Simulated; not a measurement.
All numbers below come from DFT PBE, scalar-relativistic, plane waves, PAW. Settings: cutoff 420 eV, Γ-centred meshes spaced at most about 0.3 Å⁻¹ (2π included), Gaussian smearing. No spin polarisation in the final relaxations.

These are static total energies at zero pressure.

Two relaxed structures of SnGe2O3:

A. Space group P4/nmm (No. 129), tetragonal, a = 3.711 Å, c = 14.222 Å. Sn is surrounded by 4 O at 2.22 Å; around Ge on its first site lie 4 O at 2.12 Å; Ge on its second site is surrounded by 4 O at 2.11 Å; O on a site of symmetry 2mm is surrounded by 2 Ge at 2.12 Å, 2 Sn at 2.22 Å and 4 O at 2.62 Å; O on a site of symmetry -4m2 is surrounded by 4 Ge at 2.11 Å and 4 O at 2.62 Å.

B. Space group P4mm (No. 99), tetragonal, a = 3.710 Å, c = 14.216 Å. Around Sn on its first site lie 4 O at 2.22 Å; around Sn on its second site lie 4 O at 2.22 Å; around Ge on its first site lie 4 O at 2.12 Å; Ge on its second site is surrounded by 4 O at 2.11 Å; O on its first site is surrounded by 2 Ge at 2.11 Å, 2 Sn at 2.22 Å and 4 O at 2.62 Å; 4 more sites not described.

Problem. Which placement of the atoms is lower in energy, and by how much?

Solution. They are level within the accuracy (under 1 meV/atom apart). The two share one framework of sites and differ in which element sits where. A has space group P4/nmm (No. 129), 16.3 Å³/atom and a gap of 1.13 eV on its mesh; B has space group P4mm (No. 99), 16.3 Å³/atom and a gap of 1.09 eV. Counting O atoms around Ge and Sn (those within 1.25 times the shortest such distance or 1.15 times the sum of covalent radii), A and B both have Sn 4, Ge 4. Both come from invented guesses.

No dispersion correction is applied, so the spacing and binding between layers, chains or molecules are poorly described (P4/nmm, P4mm), and this can change margins and order among such cells. Kohn–Sham gaps at this level usually fall short of measured ones. Cells relaxed within their symmetry can be saddle points.

Run times: of two of the runs behind this (PBE cell relaxation; inputs of 12 atoms), the shorter took 2.3 min of wall time and the longer 2.7 min, on one thread of Intel Xeon Platinum 8259CL (Skylake/Cascade Lake). Launch command: `dft run input.yaml --threads 1 --pin off --max-ram 2560MiB --backend cpu --events-out ev --progress --plain --runs-dir out`. The hosts were shared, and the program was a development build.
